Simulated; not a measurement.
**BAs: frozen-core PAW against all-electron methods**

```xyz
4
Lattice="3.3842 0.0000 0.0000 -1.6921 2.9308 0.0000 0.0000 0.0000 5.6004" Properties=species:S:1:pos:R:3 pbc="T T T"
B     0.0000    1.9539    0.0047
B     1.6921    0.9769    2.8049
As    0.0000    1.9539    2.1010
As    1.6921    0.9769    4.9012
```

Atoms are numbered in the order listed.

The structure comes from a relaxation in the same program, started in the wurtzite type, and has space group P6_3mc. Whether it is a known phase or the ground state wasn't checked.

Levels of theory: DFT, PBE, PAW with the program's default frozen-core files, scalar-relativistic; DFT, PBE, all-electron LAPW, scalar-relativistic.

For PAW: a Γ-centred 11×11×6 k mesh, Fermi–Dirac smearing of 0.08 eV, cutoff 420 eV, no spin polarisation. LAPW targets a basis error of 0.5 meV/atom. The runs share mesh, smearing and spin set-up. Plane-wave (PAW) pressures include the program's estimate of the Pulay term.

Stress and pressure are positive in compression.

Levels count from the top of the valence band.

PAW results:

```json
{"quantity": "pressure (GPa)", "PAW": "-0.01"}
{"quantity": "band gap (eV)", "PAW": "1.149"}
{"quantity": "highest filled level at K (eV)", "PAW": "-4.462"}
{"quantity": "lowest empty level at K (eV)", "PAW": "1.445"}
{"quantity": "highest filled level at L (eV)", "PAW": "-3.259"}
{"quantity": "lowest empty level at L (eV)", "PAW": "1.744"}
{"quantity": "highest filled level at M (eV)", "PAW": "-2.020"}
{"quantity": "lowest empty level at M (eV)", "PAW": "1.149"}
```

Q: What does full-potential LAPW give for the same quantities?

A: 
| quantity | LAPW |
| --- | --- |
| pressure (GPa) | -0.04 |
| band gap (eV) | 1.152 |
| highest filled level at K (eV) | -4.461 |
| lowest empty level at K (eV) | 1.446 |
| highest filled level at L (eV) | -3.258 |
| lowest empty level at L (eV) | 1.748 |
| highest filled level at M (eV) | -2.019 |
| lowest empty level at M (eV) | 1.152 |

Of two timed runs behind this (inputs of 4 atoms), the shorter needed 48 s of wall time and the longer 1.7 min, on one thread (processor not recorded). The program was a development build.
